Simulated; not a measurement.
# Levels of theory for InBAs2 (ordering on zincblende)

All numbers come from an electronic-structure code. No magnetic order. The prototype was imposed, so other structures may be more stable.

Structure: an ordered 4-atom cell of InBAs2 on the zincblende lattice (R3m), at its r2SCAN minimum. The symmetry is R3m (No. 160, trigonal); conventional cell a = 3.839 Å, c = 19.545 Å, 20.79 Å³ an atom. B has 4 As at 2.05–2.31 Å; In has 4 As at 2.53–2.62 Å; As has 3 B at 2.31 Å and 1 In at 2.62 Å; As has 1 B at 2.05 Å and 3 In at 2.53 Å.

```
B In As
1.0
     1.91975    1.10837    6.51484
    -1.91975    1.10837    6.51484
     0.00000   -2.21674    6.51484
B In As
1 1 2
Direct
  0.99736 0.99736 0.99736
  0.49699 0.49699 0.49699
  0.36302 0.36302 0.36302
  0.89262 0.89262 0.89262
```

Band edges at fixed r2SCAN geometry:

| level | k mesh | gap (eV) | kind | edges | least direct gap (eV) | rough cost |
| --- | --- | --- | --- | --- | --- | --- |
| PBE | 8×8×8 | none (overlap 0.40) | – | – | – | 29 core-seconds |
| PBE+SOC | 8×8×8 | none (overlap 0.16) | – | – | – | 2.3 core-minutes |
| r2SCAN | 8×8×8 | none (overlap 0.26) | – | – | – | 50 core-seconds |

All runs use a smearing of 0.02 eV.
Wave cutoffs: 420 eV, 500 eV (r2SCAN).
Costs come from shared machines and give only the order; PBE's includes the band path. The runs had 2 threads of Arm Neoverse V1 (shared host).

With r2SCAN the bands overlap by 0.26 eV (counted from 1, band 23 peaks at Γ and band 24 bottoms out at Γ–T (0.75 of the way from Γ)): no gap. With PBE+SOC the bands overlap by 0.16 eV (counted from 1, band 46 peaks at Γ and band 47 bottoms out at T): no gap.

No level opens a gap, but no hybrid is among them, and semilocal functionals can close a real gap.

Only the levels marked +SOC include spin-orbit coupling.

Where bands overlap the cell is a metal at that level, and these k meshes limit energies, forces and stress. Overlaps of a few tenths of an eV in semilocal functionals can be an artefact that a hybrid or GW lifts.
